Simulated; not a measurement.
All numbers below come from an electronic-structure code, DFT PBE, scalar-relativistic, plane waves, PAW. Settings: cutoff 420 eV, Γ-centred meshes spaced at most about 0.3 Å⁻¹ (2π included), Gaussian smearing. No spin polarisation in the final relaxations.

These are static total energies at zero pressure.

Two relaxed structures of Cd₃HgS₄:

A.

```
CELL_PARAMETERS angstrom
5.94219 0.00000 0.00000
0.00000 5.94219 0.00000
0.00000 0.00000 5.94219
ATOMIC_POSITIONS crystal
Cd 0.00000 0.00000 0.50000
Cd 0.00000 0.50000 0.00000
Cd 0.50000 0.00000 0.00000
Hg 0.50000 0.50000 0.50000
S 0.75189 0.75189 0.75189
S 0.75189 0.24811 0.24811
S 0.24811 0.75189 0.24811
S 0.24811 0.24811 0.75189
```

B.

```
CELL_PARAMETERS angstrom
-2.97100 2.97100 5.94265
2.97100 -2.97100 5.94265
2.97100 2.97100 -5.94265
ATOMIC_POSITIONS crystal
Cd 0.00000 0.00000 0.00000
Cd 0.25000 0.75000 0.50000
Cd 0.75000 0.25000 0.50000
Hg 0.50000 0.50000 0.00000
S 0.87800 0.87800 0.50411
S 0.37389 0.37389 0.49589
S 0.12200 0.62611 0.00000
S 0.62611 0.12200 0.00000
```

Question: Which placement of the atoms is lower in energy, and by how much?

Answer: They are level within the accuracy (under 1 meV/atom apart). The two share one framework of sites and differ in which element sits where. A has Cd and Hg ordered on zinc blende sites, space group P-43m (No. 215), 26.2 Å³/atom and a gap of 0.62 eV on its mesh; B has Cd and Hg ordered on zinc blende sites, space group I-42m (No. 121), 26.2 Å³/atom and a gap of 0.63 eV. Counting S atoms around Cd and Hg (those within 1.25 times the shortest such distance or 1.15 times the sum of covalent radii), A and B both have Cd 4, Hg 4. In A, Cd is surrounded by 4 S at 2.57 Å; around Hg lie 4 S at 2.59 Å; S has 3 Cd at 2.57 Å and 1 Hg at 2.59 Å. In B, around Cd on a site of symmetry -42m lie 4 S at 2.57 Å; Hg has 4 S at 2.59 Å; S is surrounded by 3 Cd at 2.57 Å and 1 Hg at 2.59 Å; 1 more site not described. Both come from invented guesses.

Spin–orbit coupling, which can matter for Hg, is left out. Kohn–Sham gaps at this level usually fall short of measured ones. The missing spin–orbit coupling can work the other way here. With atoms moved at random, P-43m came back. Other cells relaxed within their symmetry can be saddle points.

Of two of the runs behind this (PBE cell relaxation; inputs of 8 atoms), the shorter took 71 s of wall time and the longer 1.8 min, on one thread of Intel Xeon Platinum 8259CL (Skylake/Cascade Lake). Launch command: `dft run input.yaml --threads 1 --pin off --max-ram 2560MiB --backend cpu --events-out ev --progress --plain --runs-dir out`. The hosts were shared, and the program was a development build.
